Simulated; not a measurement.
Method: DFT PBE, scalar-relativistic, plane waves, PAW. All cells share a 420 eV cutoff and Γ-centred k meshes spaced about 0.3 Å⁻¹ or finer (0.25 for metals, 2π included). No spin polarisation.

These are static total energies at zero pressure.

Two forms of YAl2N3 were relaxed alike.

A.

```xyz
12
Lattice="5.0924 -2.8902 0.0000 5.0924 2.8902 0.0000 0.0000 0.0000 5.1546" Properties=species:S:1:pos:R:3 pbc="T T T"
Y     5.0924    1.1113    5.0013
Y     5.0924   -1.1113    2.4240
Al    8.3995    0.9553    5.1287
Al    1.7852    0.9553    5.1287
Al    8.3995   -0.9553    2.5514
Al    1.7852   -0.9553    2.5514
N     8.2182    0.8011    1.8599
N     1.9665    0.8011    1.8599
N     5.0924   -1.2076    4.8357
N     8.2182   -0.8011    4.4372
N     1.9665   -0.8011    4.4372
N     5.0924    1.2076    2.2584
```

B.

```xyz
6
Lattice="-1.6490 5.0602 2.3021 1.6490 -5.0602 2.3021 1.6490 5.0602 -2.3021" Properties=species:S:1:pos:R:3 pbc="T T T"
Y     0.0000    0.0000    4.5869
Al    1.6490   -1.7507    2.2884
Al    1.6490    1.7507    2.2884
N     1.6490    0.0000    1.4783
N     1.6490    3.1522    1.0097
N     0.0000    1.9080    3.3118
```

**Question.** Which form is favoured at zero pressure, and by what margin per atom?

**Answer.** A is lower, by 124 meV/atom. A has Y and Al ordered on wurtzite sites, space group Cmc2_1 (No. 36), 12.6 Å³/atom and a gap of 2.30 eV on its mesh; B has Y and Al ordered on zinc blende sites, space group Imm2 (No. 44), 12.8 Å³/atom and a gap of 1.87 eV. Counting N atoms around Al and Y (those within 1.25 times the shortest such distance or 1.15 times the sum of covalent radii, 1.27 where that leaves under three; a plus sign parts nearer from farther groups), A has Y 4+1, Al 4 and B has Y 4, Al 4. In A, Y is surrounded by 4 N at 2.27–2.41 Å, 1 N at 2.74 Å, 8 Al at 3.14–3.34 Å, 2 Y at 3.40 Å, 1 N at 3.47 Å and 2 Al at 3.53 Å; Al has 4 N at 1.89–1.95 Å, 4 Y at 3.14–3.34 Å, 6 Al at 3.15–3.27 Å, 1 N at 3.28 Å and 1 Y at 3.53 Å; N on a site of symmetry 1 has 3 Al at 1.89–1.90 Å and 1 Y at 2.27 Å; 1 more site not described. In B, Y is surrounded by 4 N at 2.23–2.29 Å, 2 Y at 3.30 Å and 10 Al at 3.31–3.33 Å; Al has 4 N at 1.90–1.95 Å, 6 Al at 3.23–3.30 Å and 5 Y at 3.31–3.33 Å; around N on a site of symmetry mm2 lie 2 Al at 1.93 Å and 2 Y at 2.23 Å; 1 more site not described. Both come from trial cells of a structure search.

Kohn–Sham gaps at this level usually fall short of measured ones. With atoms moved at random, A came back. B had no clear such test and can be a saddle point.

Wall-clock times, where recorded: PBE cell relaxation (2 runs, 6 to 12 atoms), 3 to 3.5 min each on one thread; PBE phonon run, 9.4 min on 3 threads. They ran on Arm Neoverse V2. Launch command of the longest: `dft run input.yaml --threads 3 --pin off --max-ram 7680MiB --backend cpu --events-out ev --progress --plain --runs-dir out`. The times give a sense of scale, and aren't a controlled comparison. The hosts were shared, so the times are rough. The program was a development build.
